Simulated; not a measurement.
Theory: DFT PBE, scalar-relativistic, plane waves, PAW. All cells share a 420 eV cutoff and Γ-centred k meshes spaced at most about 0.3 Å⁻¹ (about 0.25 or finer for metals, 2π included). No spin polarisation in the final relaxations.

Temperature and zero-point effects are left out. All come from trial cells, and lower structures may exist.

**Question.** Order these relaxed structures of AlAs by energy, lowest first, with the energy over the lowest of them.
A.

Space group P6/mmm (No. 191). a = 2.846 Å, b = 2.846 Å, c = 5.329 Å, α = 90.00°, β = 90.00°, γ = 120.00°
```tsv
atom	site	symmetry	x	y	z
Al	1a	6/mmm	0.0000	0.0000	0.0000
As	1b	6/mmm	0.0000	0.0000	0.5000
```

B.

Space group P-6m2 (No. 187). a = 2.965 Å, b = 2.965 Å, c = 14.280 Å, α = 90.00°, β = 90.00°, γ = 120.00°
```
atom  site  symmetry       x       y       z
  Al    2g       3m. 0.0000  0.0000  0.6570
  Al    1d      -6m2  0.3333  0.6667  0.5000
  As    1a      -6m2  0.0000  0.0000  0.0000
  As    2h       3m. 0.3333  0.6667  0.8140
```

**Answer.** A (0 meV/atom), B (182 meV/atom). Forms: A P6/mmm; B Al and As ordered on hcp sites, P-6m2. Counting As atoms around Al (those within 1.25 times the shortest such distance or 1.15 times the sum of covalent radii, 1.27 where that leaves under three; a plus sign parts nearer from farther groups; the shortest distance is added where it exceeds 1.18 times the sum of covalent radii; a slash parts the counts of unlike sites): A has Al 2; B has Al 3/2+12 from 4.5 Å. Even the lowest lies +0.07 eV/atom against the elements.

No dispersion correction is applied, so the spacing and binding between layers, chains or molecules are poorly described (P-6m2), and this can change margins and order among such cells. Cells relaxed within their symmetry can be saddle points. The part of the Crystallography Open Database at hand lists AlAs in space group No. 216, which no cell shown has. Some candidate types were left out of the draw beforehand, so a known form may be missing.

Of two of the runs behind this (PBE cell relaxation; inputs of 2 to 6 atoms), the shorter took 17 s of wall time and the longer 21 s, on one thread of AMD EPYC 9R45 (Zen 5). Launch command: `dft run input.yaml --threads 1 --pin off --max-ram 2560MiB --backend cpu --events-out ev --progress --plain --runs-dir out`. The hosts were shared with other jobs. The program was a development build.
